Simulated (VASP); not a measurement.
# AlP (P6_3/mmc) in VASP: a series of runs, part 2 of 2

VASP 6.6.1. Earlier steps stand in the parts before.

## (4) Relaxation of cell and atoms, r2SCAN

This run uses another cell than the first one, of 19.89 Å³/atom, 1.283 times its volume.

POSCAR reads:

```
AlP
1.0
    4.0861527682      0.0000000000      0.0000000000
   -2.0430763841      3.5387121010      0.0000000000
    0.0000000000      0.0000000000      5.5019671630
Al P
2 2
Direct
    0.3333333333      0.6666666667      0.2500000000
    0.6666666667      0.3333333333      0.7500000000
    0.6666666667      0.3333333333      0.2500000000
    0.3333333333      0.6666666667      0.7500000000
```

INCAR.step1 reads:

```
PREC = Accurate
ENCUT = 600
ISMEAR = -1
SIGMA = 0.02
LREAL = False
LASPH = True
NELM = 100
GGA = PE
ALGO = Normal
EDIFF = 1E-4
LWAVE = True
LCHARG = False
```

INCAR.step2 reads:

```
PREC = Accurate
ENCUT = 600
EDIFF = 1E-7
ISMEAR = -1
SIGMA = 0.02
LREAL = False
LASPH = True
NELM = 100
ALGO = Normal
ISIF = 3
LWAVE = False
LCHARG = False
METAGGA = R2SCAN
LMIXTAU = True
IBRION = 2
NSW = 80
EDIFFG = -0.005
ISTART = 1
```

KPOINTS reads:

```
regular mesh
0
Gamma
  6 6 4
```

Potentials or basis: VASP PAW PBE potentials, release 64 (Al, P).

Started as:

```sh
> cat potpaw_PBE.64/Al/POTCAR potpaw_PBE.64/P/POTCAR > POTCAR
> cp INCAR.step1 INCAR
> mpirun -np 1 vasp_std > vasp.out
> cp INCAR.step2 INCAR
> mpirun -np 1 vasp_std > vasp.out
```

OUTCAR:

```text
PREC = Accurate
   ENCUT = 600
   EDIFF = 1E-7
   ISMEAR = -1
   LREAL = False
   LASPH = True
   NELM = 100
   ISIF = 3
   METAGGA = R2SCAN
   IBRION = 2
   NSW = 80
   EDIFFG = -0.005
   ISTART = 1

 ion  position               nearest neighbor table
   1  0.333  0.667  0.250-   3 2.36   3 2.36   3 2.36   4 2.75   4 2.75
   2  0.667  0.333  0.750-   4 2.36   4 2.36   4 2.36   3 2.75   3 2.75
   3  0.667  0.333  0.250-   1 2.36   1 2.36   1 2.36   2 2.75   2 2.75
   4  0.333  0.667  0.750-   2 2.36   2 2.36   2 2.36   1 2.75   1 2.75

  LATTYP: Found a hexagonal cell.
 ALAT       =     4.0861527682
 C/A-ratio  =     1.3464908130

  Lattice vectors:

 A1 = (   4.0861527682,   0.0000000000,   0.0000000000)
 A2 = (  -2.0430763841,   3.5387121010,   0.0000000000)
 A3 = (   0.0000000000,   0.0000000000,   5.5019671630)

Analysis of symmetry for initial positions (statically):
=====================================================================
 Subroutine PRICEL returns:
 Original cell was already a primitive cell.

 Routine SETGRP: Setting up the symmetry group for a
 hexagonal supercell.

 Subroutine GETGRP returns: Found 24 space group operations
 (whereof 12 operations were pure point group operations)
 out of a pool of 24 trial point group operations.

The static configuration has the point symmetry D_3d.
 The point group associated with its full space group is D_6h.

Analysis of symmetry for dynamics (positions and initial velocities):
=====================================================================
 Subroutine PRICEL returns:
 Original cell was already a primitive cell.

 Routine SETGRP: Setting up the symmetry group for a
 hexagonal supercell.

 Subroutine GETGRP returns: Found 24 space group operations
 (whereof 12 operations were pure point group operations)
 out of a pool of 24 trial point group operations.

The dynamic configuration has the point symmetry D_3d.
 The point group associated with its full space group is D_6h.

 Subroutine INISYM returns: Found 24 space group operations
 (whereof 12 operations are pure point group operations),
 and found     1 'primitive' translations

----------------------------------------------------------------------------------------

                                     Primitive cell

  volume of cell :      79.5569

  direct lattice vectors                    reciprocal lattice vectors
     4.086152768  0.000000000  0.000000000     0.244728980  0.141294343  0.000000000
    -2.043076384  3.538712101  0.000000000     0.000000000  0.282588685  0.000000000
     0.000000000  0.000000000  5.501967163     0.000000000  0.000000000  0.181753175

  length of vectors
     4.086152768  4.086152768  5.501967163     0.282588685  0.282588685  0.181753175

  position of ions in fractional coordinates (direct lattice)
     0.333333333  0.666666667  0.250000000
     0.666666667  0.333333333  0.750000000
     0.666666667  0.333333333  0.250000000
     0.333333333  0.666666667  0.750000000

  ion indices of the primitive-cell ions
   primitive index   ion index
                 1           1
                 2           2
                 3           3
                 4           4

----------------------------------------------------------------------------------------

 KPOINTS: regular mesh

Automatic generation of k-mesh.
 Grid dimensions read from file:
 generate k-points for:    6    6    4

 Generating k-lattice:

  Cartesian coordinates                     Fractional coordinates (reciprocal lattice)
     0.040788163  0.023549057  0.000000000     0.166666667  0.000000000  0.000000000
     0.000000000  0.047098114  0.000000000     0.000000000  0.166666667  0.000000000
     0.000000000  0.000000000  0.045438294     0.000000000  0.000000000  0.250000000

  Length of vectors
     0.047098114  0.047098114  0.045438294

  Shift w.r.t. Gamma in fractional coordinates (k-lattice)
     0.000000000  0.000000000  0.000000000

 Subroutine IBZKPT returns following result:
 ===========================================

 Found     21 irreducible k-points:

 Following reciprocal coordinates:
            Coordinates               Weight
  0.000000  0.000000  0.000000      1.000000
  0.166667  0.000000  0.000000      6.000000
  0.333333 -0.000000  0.000000      6.000000
  0.500000 -0.000000  0.000000      3.000000
  0.166667  0.166667  0.000000      6.000000
  0.333333  0.166667  0.000000     12.000000
[... 13 lines left out ...]
  0.333333  0.166667  0.500000     12.000000
  0.333333  0.333333  0.500000      2.000000
   k-points           NKPTS =     21   k-points in BZ     NKDIM =     21   number of bands    NBANDS=     12
   number of dos      NEDOS =    301   number of ions     NIONS =      4
   total plane-waves  NPLWV =  62208
   dimension x,y,z NGX =    36 NGY =   36 NGZ =   48
   dimension x,y,z NGXF=    72 NGYF=   72 NGZF=   96
   ions per type =               2   2
   NGX,Y,Z   is equivalent  to a cutoff of  14.65, 14.65, 14.50 a.u.
   NGXF,Y,Z  is equivalent  to a cutoff of  29.29, 29.29, 29.01 a.u.
 SYSTEM =  unknown system
   PREC   = accura    normal or accurate (medium, high low for compatibility)
   ISTART =      1    job   : 0-new  1-cont  2-samecut
   ICHARG =      0    charge: 1-file 2-atom 10-const
   ISPIN  =      1    spin polarized calculation?
   LNONCOLLINEAR =      F non collinear calculations
   LSORBIT =      F    spin-orbit coupling
   LASPH  =      T    aspherical Exc in radial PAW
   ENCUT  =  600.0 eV  44.10 Ry    6.64 a.u.   8.16  8.16 10.99*2*pi/ulx,y,z
   NELM   =    100;   NELMIN=  2; NELMDL=  0     # of ELM steps
   EDIFF  = 0.1E-06   stopping-criterion for ELM
   LREAL  =      F    real-space projection
   EDIFFG = -.5E-02   stopping-criterion for IOM
   NSW    =     80    number of steps for IOM
   IBRION =      2    ionic relax: 0-MD 1-quasi-New 2-CG
   NFREE  =      1    steps in history (QN), initial steepest desc. (CG)
   ISIF   =      3    stress and relaxation
   ISYM   =      2    0-nonsym 1-usesym 2-fastsym
   POTIM  = 0.5000    time-step for ionic-motion
   TEBEG  =    0.0;   TEEND  =   0.0 temperature during run
   PSTRESS=    0.0 pullay stress
   NELECT =      16.0000    total number of electrons
   NUPDOWN=      -1.0000    fix difference up-down
   EMIN   =  10.00;   EMAX   =-10.00  energy-range for DOS
   EFERMI =   0.00;   METHOD = LEGACY
   ISMEAR =    -1;   SIGMA  =   0.02  broadening in eV -4-tet -1-fermi 0-gaus
   EFERMI_NEDOS =   21; number of points for ismear=-14 and -15
   IALGO  =     38    algorithm
   IMIX   =      4    mixing-type and parameters
     AMIX     =   0.40;   BMIX     =  1.00
     AMIX_MAG =   1.60;   BMIX_MAG =  1.00
  volume/ion in A,a.u.               =      19.89       134.22
  Fermi-wavevector in a.u.,A,eV,Ry     =   0.959155  1.812540 12.517070  0.919979
  Thomas-Fermi vector in A             =   2.088326
   LORBIT       =      0    0 simple, 1 ext, 2 COOP (PROOUT), +10 PAW based schemes
   METAGGA = R2SCAN    functional components
   LHFCALC =     F    Hartree Fock is set to
   AEXX    =    0.0000 exact exchange contribution
   IVDW    =     0    specifies the selected vdW correction
   LEPSILON=     F    determine dielectric tensor
   LRPA    =     F    only Hartree local field effects (RPA)
 conjugate gradient relaxation of ions
 non-spin polarized calculation
  energy-cutoff  :      600.00
  volume of cell :       79.56
 maximum number of plane-waves:      2688
 NGX is ok and might be reduce to    36
   NGX = 17   NGY = 17   NGZ = 21

--------------------------------------- Ionic step        1  -------------------------------------------

 number of electron      16.0000001 magnetization

 Free energy of the ion-electron system (eV)
  ---------------------------------------------------
  ext. energy  EPLUGINS =         0.00000000
  ---------------------------------------------------
  free energy    TOTEN  =       -33.12647603 eV

  energy without entropy =      -33.12482092  energy(sigma->0) =      -33.12564847

------------------------ aborting loop because EDIFF is reached ----------------------------------------

  FORCE on cell =-STRESS in cart. coord.  units (eV):
  Direction    XX          YY          ZZ          XY          YZ          ZX
  --------------------------------------------------------------------------------------
  -------------------------------------------------------------------------------------
  Total       -1.1598146     -1.1598146     -0.2082265      0.0000000     -0.0000000      0.0000000
  in kB      -23.3572304    -23.3572304     -4.1934248      0.0000000     -0.0000000      0.0000000
  external PRESSURE =     -16.9692952 kB  Pullay stress =       0.0000000 kB
[... 251 lines left out ...]
  energy  without entropy=      -33.1368930363  energy(sigma->0) =      -33.13767829

--------------------------------------- Ionic step        8  -------------------------------------------

 number of electron      16.0000002 magnetization

 Free energy of the ion-electron system (eV)
  ---------------------------------------------------
  ext. energy  EPLUGINS =         0.00000000
  ---------------------------------------------------
  free energy    TOTEN  =       -33.13846866 eV

  energy without entropy =      -33.13690428  energy(sigma->0) =      -33.13768647

 E-fermi :   5.9459     XC(G=0):  -9.8655

 val. band max:        5.9227108851   @ k =   0.1667   0.0000   0.0000
 cond. band min:       5.9491754044   @ k =   0.5000  -0.0000   0.0000
 fundamental gap:      0.0264645193
 Fermi energy:         5.9458685045

 k-point     1 :       0.0000    0.0000    0.0000
  band No.  band energies     occupation
      1      -7.4295      2.00000
      2      -4.7134      2.00000
      3      -0.1460      2.00000
      4       2.8422      2.00000
      5       2.8422      2.00000
      6       4.5115      2.00000
      7       4.5115      2.00000
      8       5.5667      2.00000
      9       6.6555      0.00000
     10       8.8021      0.00000
     11       8.8021      0.00000
     12       9.0837      0.00000
[... 329 lines left out ...]
  FREE ENERGIE OF THE ION-ELECTRON SYSTEM (eV)
  ---------------------------------------------------
  free  energy   TOTEN  =       -33.1384686640 eV

  energy  without entropy=      -33.1369042780  energy(sigma->0) =      -33.13768647

 reached required accuracy - stopping structural energy minimisation
```

Wall time 6.7 min (1 thread of AMD EPYC 9R45 (Zen 5), shared host); peak memory 0.23 GiB.

Results:

| Quantity | Value |
| --- | --- |
| Free energy | -33.1385 eV |
| Relaxed volume | 19.56 Å³/atom |
| Relaxed cell | a = 4.044 Å, b = 4.044 Å, c = 5.523 Å, α = 90.00°, β = 90.00°, γ = 120.00° |
| Space group after relaxing (to 0.05 Å) | P6_3/mmc (No. 194) |
| Energy gained by relaxing | 3.0 meV/atom |
| Ionic steps | 8 |
| Pressure after relaxing | 0.0 GPa |
| Band gap on the k mesh | 0.03 eV, indirect (least direct gap 0.76 eV) |

The path:
| step | energy change (eV) | largest force (eV/Å) | pressure (GPa) | volume (Å³) |
| --- | --- | --- | --- | --- |
| 1 | 0.0000 | 0.0000 | -1.70 | 79.56 |
| 2 | -0.0080 | 0.0000 | 1.24 | 77.15 |
| 3 | -0.0113 | 0.0000 | 0.15 | 77.96 |
| 4 | -0.0118 | 0.0000 | 0.09 | 78.09 |
| 5 | -0.0120 | 0.0000 | 0.05 | 78.19 |
| 6 | -0.0120 | 0.0000 | 0.03 | 78.21 |
| 7 | -0.0120 | 0.0000 | -0.03 | 78.27 |
| 8 | -0.0120 | 0.0000 | 0.02 | 78.23 |

Final structure:
```cif
data_structure
_symmetry_space_group_name_H-M 'P 1'
_symmetry_Int_Tables_number 1
_cell_length_a 4.0443
_cell_length_b 4.0443
_cell_length_c 5.5229
_cell_angle_alpha 90.000
_cell_angle_beta 90.000
_cell_angle_gamma 120.000
_cell_volume 78.23
loop_
_atom_site_label
_atom_site_type_symbol
_atom_site_fract_x
_atom_site_fract_y
_atom_site_fract_z
_atom_site_occupancy
Al1 Al 0.33333 0.66667 0.25000 1
Al2 Al 0.66667 0.33333 0.75000 1
P1 P 0.66667 0.33333 0.25000 1
P2 P 0.33333 0.66667 0.75000 1
```

Caveat: the PAW data sets were made with another functional, which shifts forces and pressure a little. A k mesh can miss the band edges.

## (5) Single point, LDA

This run uses another cell than the first one, of 19.07 Å³/atom, 1.230 times its volume.

INCAR reads:

```
SYSTEM = AlP
PREC = Accurate
ENCUT = 520
EDIFF = 1E-7
ISMEAR = -1
SIGMA = 0.02
LREAL = .False.
LASPH = .True.
NELM = 100
ALGO = Normal
ISIF = 2
LWAVE = .False.
LCHARG = .False.
NBANDS = 16
```

KPOINTS reads:

```
regular mesh
0
Gamma
  6 6 4
  0 0 0
```

POSCAR reads:

```
AlP
1.0
    4.0365915197      0.0000000000      0.0000000000
   -2.0182957598      3.4957908007      0.0000000000
    0.0000000000      0.0000000000      5.4050161154
Al P
2 2
Direct
    0.3333333333      0.6666666667      0.2500000000
    0.6666666667      0.3333333333      0.7500000000
    0.6666666667      0.3333333333      0.2500000000
    0.3333333333      0.6666666667      0.7500000000
```

Potentials or basis: VASP PAW LDA potentials, release 64 (Al, P).

Started as:

```sh
> cat potpaw_LDA.64/Al/POTCAR potpaw_LDA.64/P/POTCAR > POTCAR
> mpirun -np 1 vasp_std > vasp.out
```

OUTCAR:

```text
SYSTEM = AlP
   PREC = Accurate
   ENCUT = 520
   EDIFF = 1E-7
   ISMEAR = -1
   LREAL = .False.
   LASPH = .True.
   NELM = 100
   ISIF = 2

 ion  position               nearest neighbor table
   1  0.333  0.667  0.250-   3 2.33   3 2.33   3 2.33   4 2.70   4 2.70
   2  0.667  0.333  0.750-   4 2.33   4 2.33   4 2.33   3 2.70   3 2.70
   3  0.667  0.333  0.250-   1 2.33   1 2.33   1 2.33   2 2.70   2 2.70
   4  0.333  0.667  0.750-   2 2.33   2 2.33   2 2.33   1 2.70   1 2.70

  LATTYP: Found a hexagonal cell.
 ALAT       =     4.0365915197
 C/A-ratio  =     1.3390049721
[... 594 lines left out ...]
  --------------------------------------------------------------------------------------
  -------------------------------------------------------------------------------------
  Total        0.0275323      0.0275323      0.0092187      0.0000000      0.0000000      0.0000000
  in kB        0.5783573      0.5783573      0.1936535      0.0000000      0.0000000      0.0000000
  external PRESSURE =       0.4501227 kB  Pullay stress =       0.0000000 kB

 VOLUME and BASIS-vectors are now :
 -----------------------------------------------------------------------------
  energy-cutoff  :      520.00
  volume of cell :       76.27
      direct lattice vectors                 reciprocal lattice vectors
     4.036591520  0.000000000  0.000000000     0.247733761  0.143029154  0.000000000
    -2.018295760  3.495790801  0.000000000     0.000000000  0.286058308  0.000000000
     0.000000000  0.000000000  5.405016115     0.000000000  0.000000000  0.185013324

 POSITION                                       TOTAL-FORCE (eV/Angst)
 -----------------------------------------------------------------------------------
     -0.00000      2.33053      1.35125         0.000000      0.000000      0.000000
      2.01830      1.16526      4.05376         0.000000      0.000000      0.000000
      2.01830      1.16526      1.35125        -0.000000      0.000000      0.000000
     -0.00000      2.33053      4.05376         0.000000     -0.000000      0.000000
 -----------------------------------------------------------------------------------
    total drift:                                0.000000     -0.000000      0.000000

  FREE ENERGIE OF THE ION-ELECTRON SYSTEM (eV)
  ---------------------------------------------------
  free  energy   TOTEN  =       -21.7810529908 eV

  energy  without entropy=      -21.7801989389  energy(sigma->0) =      -21.78062596
```

OSZICAR:

```text
N       E                     dE             d eps       ncg     rms          rms(c)
DAV:   1     0.339316900836E+02    0.33932E+02   -0.60550E+03   672   0.821E+02
DAV:   2    -0.199129602672E+02   -0.53845E+02   -0.48344E+02   944   0.126E+02
DAV:   3    -0.226583477886E+02   -0.27454E+01   -0.27289E+01   928   0.288E+01
DAV:   4    -0.226894902886E+02   -0.31143E-01   -0.31137E-01   824   0.381E+00
DAV:   5    -0.226900829639E+02   -0.59268E-03   -0.59267E-03   944   0.515E-01    0.667E+00
DAV:   6    -0.219055384529E+02    0.78454E+00   -0.95212E-01   792   0.442E+00    0.409E+00
DAV:   7    -0.217913157873E+02    0.11422E+00   -0.30540E-01   912   0.253E+00    0.202E+00
DAV:   8    -0.217814302538E+02    0.98855E-02   -0.26355E-02   784   0.827E-01    0.403E-01
DAV:   9    -0.217810166756E+02    0.41358E-03   -0.14962E-03   840   0.219E-01    0.977E-02
DAV:  10    -0.217810591510E+02   -0.42475E-04   -0.96199E-05   896   0.550E-02    0.144E-02
DAV:  11    -0.217810532343E+02    0.59167E-05   -0.20600E-05   832   0.225E-02    0.153E-02
DAV:  12    -0.217810530932E+02    0.14114E-06   -0.11134E-06   904   0.584E-03    0.708E-03
DAV:  13    -0.217810529903E+02    0.10288E-06   -0.47157E-07   816   0.322E-03    0.111E-03
DAV:  14    -0.217810529908E+02   -0.49499E-09   -0.17183E-08   472   0.757E-04
   1 F= -.21781053E+02 E0= -.21780626E+02  d E =-.854052E-03
```

stdout:

```text
POSCAR found type information on POSCAR AlP
 POSCAR found :  2 types and       4 ions
 scaLAPACK will be used
 LDA part: xc-table for (Slater(with rela. corr.)+CA(PZ))
 , standard interpolation
 POSCAR, INCAR and KPOINTS ok, starting setup
 FFT: planning ... GRIDC
 FFT: planning ... GRID_SOFT
 FFT: planning ... GRID
 WAVECAR not read
 entering main loop
```

It took 13 s on 1 thread of AMD EPYC 9R45 (Zen 5), shared host; peak memory 0.13 GiB.

What came out:

| Quantity | Value |
| --- | --- |
| Free energy | -21.7811 eV |
| Pressure | 0.0 GPa |
| Band gap on the k mesh | none (metal or under the smearing width) |

## (6) The runs side by side

| task | level | potentials or basis | cell | k mesh | cutoff (eV) | gap on the mesh (eV) | pressure (GPa) | relaxed volume (Å³/atom) |
| --- | --- | --- | --- | --- | --- | --- | --- | --- |
| relaxation of cell and atoms | PBE | VASP PAW PBE potentials, release 64 (Al, P) | relaxed | 12 × 12 × 6 | 600 | none | 0.0 | 19.88 |
| single point | r2SCAN | VASP PAW PBE potentials, release 64 (Al, P) | P6_3/mmc, 19.63 Å³/atom | 6 × 6 × 4 | 520 | 0.03 | -0.3 | - |
| relaxation of cell and atoms | r2SCAN | VASP PAW PBE potentials, release 64 (Al, P) | relaxed | 6 × 6 × 4 | 600 | 0.03 | 0.0 | 19.56 |
| single point | LDA | VASP PAW LDA potentials, release 64 (Al, P) | P6_3/mmc, 19.07 Å³/atom | 6 × 6 × 4 | 520 | none | 0.0 | - |

Alike in all rows: no spin polarisation; smearing fermi-dirac 0.02 eV.

Caveats: the PAW data sets were made with another functional, which shifts forces and pressure a little (some runs); the volume moved by over 15 % at a fixed basis, so the end points are rough (some runs).

Total energies depend on the potentials used, so only differences within one code and one set of settings carry meaning.
